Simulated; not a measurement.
## Is this TiRu3O8 structure a true minimum?

The cell was found from a structure generator's guess, not taken from experiment.

Computed with DFT PBE, scalar-relativistic, plane waves, PAW. Settings: cutoff 420 eV, Γ-centred mesh 8×8×6 on the computed 12-atom cell, Gaussian smearing of 0.10 eV; no spin polarisation.

The cell below (12 atoms, space group Cmmm (No. 65)) is relaxed within its symmetry.

```xyz
12
Lattice="3.2650 -3.2811 0.0000 3.2650 3.2811 0.0000 0.0000 0.0000 5.9992" Properties=species:S:1:pos:R:3 pbc="T T T"
Ti    0.0000    0.0000    2.9996
Ru    0.0000    0.0000    0.0000
Ru    3.2650    0.0000    1.4527
Ru    3.2650    0.0000    4.5465
O     4.6148    0.0000    0.0000
O     4.4993    0.0000    2.9996
O     3.2650   -1.9735    1.5265
O     3.2650   -1.9735    4.4727
O     1.9151    0.0000    0.0000
O     2.0306    0.0000    2.9996
O     3.2650    1.9735    1.5265
O     3.2650    1.9735    4.4727
```

For the test it was strained at random (σ = 1.5 % a component), the atoms were moved at random (σ = 0.10 Å), and all was relaxed again on a coarse 6×6×4 mesh (in the run’s order of axes) with 0.20 eV smearing, with no symmetry imposed.

Task: What happens?

Result: It returns, within 1 meV/atom of the unmoved cell on that mesh and with the same symmetry when read at 0.1 Å. So it is stable against the distortions that fit this cell and that this random move excites. Modes that don't fit the cell aren't tested.

Wall time of the runs with 12 atoms in the input, where recorded: PBE single point, 9.9 s; PBE cell relaxation (2 runs), 2.8 to 5.5 min each. They ran on 4 threads of Intel Xeon at 2.5 GHz (Skylake/Cascade Lake). Launch command: `dft run input.yaml --threads 4 --pin off --max-ram 8192MiB --backend cpu --events-out ev --progress --plain --runs-dir out`. Each time covers all that its run computed. The hosts were shared with other jobs. The program was a development build.
